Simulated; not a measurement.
# K3YV2O8 — coordination and O-17 quadrupole coupling

Cell: a computed structure from the Materials Project (it need not be an observed phase), its atoms then relaxed with PBE in this cell.

Space group P-3m1 (No. 164); a = 6.0214, c = 7.8169 Å, γ = 120.00°.

| site | Wyckoff | site symmetry | x | y | z |
| --- | --- | --- | --- | --- | --- |
| K1 | 2d | 3m. | 0.3333 | 0.6667 | 0.7018 |
| K3 | 1a | -3m. | 0.0000 | 0.0000 | 0.0000 |
| Y | 1b | -3m. | 0.0000 | 0.0000 | 0.5000 |
| V | 2d | 3m. | 0.3333 | 0.6667 | 0.2515 |
| O7 | 2d | 3m. | 0.3333 | 0.6667 | 0.0389 |
| O9 | 6i | .m. | 0.1755 | 0.8245 | 0.3277 |

One atom of each set is listed.

All values are calculated (DFT, PBE, plane waves and PAW (field gradients read without the response of the frozen cores, which leaves them typically 4 to 6 % off), scalar-relativistic, 420 eV cutoff, Γ-centred 5×5×3 k-points, Fermi–Dirac smearing 0.02 eV), not measured.

Q(O-17) = -25.58 mb.

(1) Order the O environments from the weakest to the strongest quadrupole coupling.
A. O9: 1 V at 1.75 Å, 1 Y at 2.27 Å, angle 164°; also 3 K at 3.02–3.15 Å
B. O7: 1 V at 1.66 Å; also 1 K at 2.64 Å

## Answers

(1) B (0.220 MHz, η = 0.00), A (1.24 MHz, η = 0.90).

An axis of threefold or higher order runs through O7, so V_zz lies along it and η is zero. Like point charges on the first shell alone (each adding as 1/d³) would give the same order.

Without spin–orbit coupling (the program notes it for Y) the gradients can shift by some per cent, and by up to a factor of two, as the program warns.

Run time: the run behind this (14 atoms in its input) took 9.8 s on one thread of Intel Xeon 6975P-C (Granite Rapids). Launch command: `dft run input.yaml --threads 1 --pin off --max-ram 2560MiB --backend cpu --events-out ev --progress --plain --runs-dir out`. The host was shared with other jobs. The program was a development build.
